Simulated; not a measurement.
Two states of NiO

```
Ni O
1.0
     4.23093    2.11547    2.11547
     2.11547    4.23093    2.11547
     2.11547    2.11547    4.23093
Ni O
2 2
Direct
  0.00000 0.00000 0.00000
  0.50000 0.50000 0.50000
  0.25000 0.25000 0.25000
  0.75000 0.75000 0.75000
```

Single point with r2SCAN, with U_eff = 5.15 eV on Ni d (all-electron-ortho-atomic projectors). Cutoff 500 eV, PAW datasets, 7×7×7 Γ-centred k mesh, gaussian filling (width 0.0467 eV).

State A: Ni1 up, Ni2 up (collinear spin). State B: Ni1 up, Ni2 down (collinear spin).

Question: Compare the two self-consistent states.

Answer: State B is lower by 31.9 meV an atom at zero smearing.

```json
{"state": "A", "free energy (meV/atom)": "31.9", "largest moment in a small sphere (μB)": "1.77", "net moment (μB/cell)": "4.00", "gap on mesh (eV)": "2.63", "pressure (GPa)": "-1.9", "largest force (eV/Å)": "0.00"}
{"state": "B", "free energy (meV/atom)": "0.0", "largest moment in a small sphere (μB)": "1.74", "net moment (μB/cell)": "0.00", "gap on mesh (eV)": "3.50", "pressure (GPa)": "-3.8", "largest force (eV/Å)": "0.00"}
```

Origin: a known structure type with other elements, at an estimated volume, so it need not be a known compound. Caveats: gaps of Fe, Co and Ni magnets come out low on these datasets; an odd or shifted mesh can miss the band edges, so this level's true gap may be smaller.

Timing: of two timed runs behind this (inputs of 4 atoms), the shorter took 57 s of wall time and the longer 61 s, on one thread (processor not recorded). The program was a development build.
